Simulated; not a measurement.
Theory: DFT PBE, scalar-relativistic, plane waves, PAW. Settings: cutoff 420 eV, Γ-centred meshes spaced at most about 0.3 Å⁻¹, and about 0.25 Å⁻¹ or finer for metals (2π included), Gaussian smearing. No spin polarisation.

Temperature and zero-point effects are left out.

Question: Which of these relaxed structures of MgZrH₄ is the lowest in energy?
1.

```
Mg Zr H
1.0
     3.27167    0.00000    0.00000
     0.00000    3.27167    0.00000
     0.00000    0.00000    5.79115
Mg Zr H
1 1 4
Direct
  0.00000 0.00000 0.00000
  0.50000 0.50000 0.50000
  0.00000 0.00000 0.64476
  0.50000 0.00000 0.00000
  0.00000 0.50000 0.00000
  0.00000 0.00000 0.35524
```

2.

```
Mg Zr H
1.0
     3.30579    0.00000    0.00000
     0.00000    3.30579    0.00000
     0.00000    0.00000    4.90769
Mg Zr H
1 1 4
Cartesian
  0.0000 0.0000 0.0000
  1.6529 1.6529 2.4538
  1.6529 0.0000 1.2159
  1.6529 0.0000 3.6918
  0.0000 1.6529 1.2159
  0.0000 1.6529 3.6918
```

3.

```
Mg Zr H
1.0
     3.34626    0.00000    0.00000
    -1.67313    2.89794    0.00000
     0.00000    0.00000    5.88897
Mg Zr H
1 1 4
Direct
  0.00000 0.00000 0.26249
  0.66667 0.33333 0.72822
  0.00000 0.00000 0.58920
  0.33333 0.66667 0.81321
  0.66667 0.33333 0.37682
  0.00000 0.00000 0.92659
```

4.

```
Mg Zr H
1.0
     2.85486   -2.90809    0.00000
     2.85486    2.90809    0.00000
     0.00000    0.00000    3.45472
Mg Zr H
1 1 4
Direct
  0.50000 0.50000 0.00000
  0.00000 0.00000 0.50000
  0.17461 0.17461 0.00000
  0.82539 0.82539 0.00000
  0.50000 0.00000 0.50000
  0.00000 0.50000 0.50000
```

Answer: 2. The next of these, cell 4, lies 149 meV/atom higher. Forms: cell 2 P4/mmm; cell 4 Cmmm; cell 3 P3m1; cell 1 P4/mmm. Counting H atoms around Mg and Zr (those within 1.25 times the shortest such distance or 1.15 times the sum of covalent radii): cell 2 has Mg 8, Zr 8; cell 4 has Mg 2, Zr 8; cell 3 has Mg 5, Zr 10; cell 1 has Mg 4, Zr 8. All come from invented guesses.

For metals, differences of a few meV/atom aren't resolved. With hydrogen, zero-point motion can shift such differences by 10 meV/atom or more. Cells relaxed within their symmetry can be saddle points. Some types were kept out of the candidates beforehand, so the set may lack a known form.
